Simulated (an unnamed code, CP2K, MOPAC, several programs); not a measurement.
Energy against volume for Sr2MgTe3 as one 6-atom ordering (I4/mmm) on the rocksalt lattice, at fixed shape and fractional coordinates, computed by several methods (PBE and r2SCAN, where shown, with plane waves in the unnamed code); the cell shown is that of r2SCAN. With free coordinates or axes held, a curve is too stiff, and on another method's shape its minimum isn't the method's own volume. The symmetry is I4/mmm (No. 139, tetragonal); conventional cell a = 4.626 Å, c = 19.207 Å, 34.25 Å³ an atom. Mg is surrounded by 6 Te at 3.02–3.27 Å; Te is surrounded by 1 Mg at 3.02 Å and 5 Sr at 3.28–3.39 Å; Sr is surrounded by 6 Te at 3.19–3.39 Å; Te is surrounded by 2 Sr at 3.19 Å and 4 Mg at 3.27 Å. Note: simulated data, non-magnetic, for a generated structure that need not be the stable one. Energies count from each curve's lowest point; fits are third-order Birch-Murnaghan.

```cif
data_structure
_symmetry_space_group_name_H-M 'I4/mmm'
_symmetry_Int_Tables_number 139
_cell_length_a 4.6261
_cell_length_b 4.6261
_cell_length_c 19.2069
_cell_angle_alpha 90.000
_cell_angle_beta 90.000
_cell_angle_gamma 90.000
_cell_volume 411.04
loop_
_atom_site_label
_atom_site_type_symbol
_atom_site_symmetry_multiplicity
_atom_site_Wyckoff_symbol
_atom_site_fract_x
_atom_site_fract_y
_atom_site_fract_z
_atom_site_occupancy
Mg1 Mg 2 a 0.00000 0.00000 0.00000 1
Te1 Te 4 e 0.50000 0.50000 0.34293 1
Sr1 Sr 4 e 0.00000 0.00000 0.33368 1
Te2 Te 2 b 0.50000 0.50000 0.00000 1
```

r2SCAN, on the shape of its own relaxed cell:
```
V (Å³/atom)  E (meV/atom)
     32.198         16.44
     33.226          3.91
     34.254          0.00
     35.281          3.46
     36.309         13.21
```
V₀ = 34.26 Å³ an atom and B₀ = 38 GPa.

light PBE (260 eV, its own mesh), on the shape of the cell shown:
```
V (Å³/atom)  E (meV/atom)
     31.513         32.08
     32.883         10.24
     34.254          0.00
     35.624          3.72
     36.994         18.33
     38.364         37.06
```
The points scatter about a smooth fit, as a low cutoff and a light mesh can make them, so no fit is quoted.

PBE/DZVP (CP2K), on the shape of the cell shown:
```csv
V (Å³/atom),E (meV/atom)
30.143,101.49
32.198,28.20
34.254,0.00
36.309,26.01
38.364,47.95
```
The points scatter about a smooth fit, so no fit is quoted.

PM7 (MOPAC), on the shape of the cell shown, as a cluster of 48 atoms at the zone centre:

| V (Å³/atom) | E (meV/atom) |
| --- | --- |
| 30.143 | 0.00 |
| 32.198 | 325.16 |
| 34.254 | 657.34 |
| 36.309 | 943.30 |
| 38.364 | 1183.08 |

The lowest point is an end point, so the minimum isn't bracketed.

PBE/SZV (CP2K), on the shape of the cell shown:
```
V (Å³/atom)  E (meV/atom)
     30.143        290.02
     32.198        143.75
     34.254         53.76
     36.309         25.08
     38.364          0.00
```
The lowest point is an end point, so the minimum isn't bracketed.

Wall-clock times, where recorded: PBE single point in the unnamed code (6 runs, 6 atoms), 1.9 to 2.9 s each on 2 threads; r2SCAN single point in the unnamed code (5 runs, 6 atoms), 18 to 22 s each on 2 threads. They ran on Arm Neoverse V1. The times give a sense of scale, and aren't a controlled comparison. The hosts were shared with other jobs. The unnamed code was a development build.
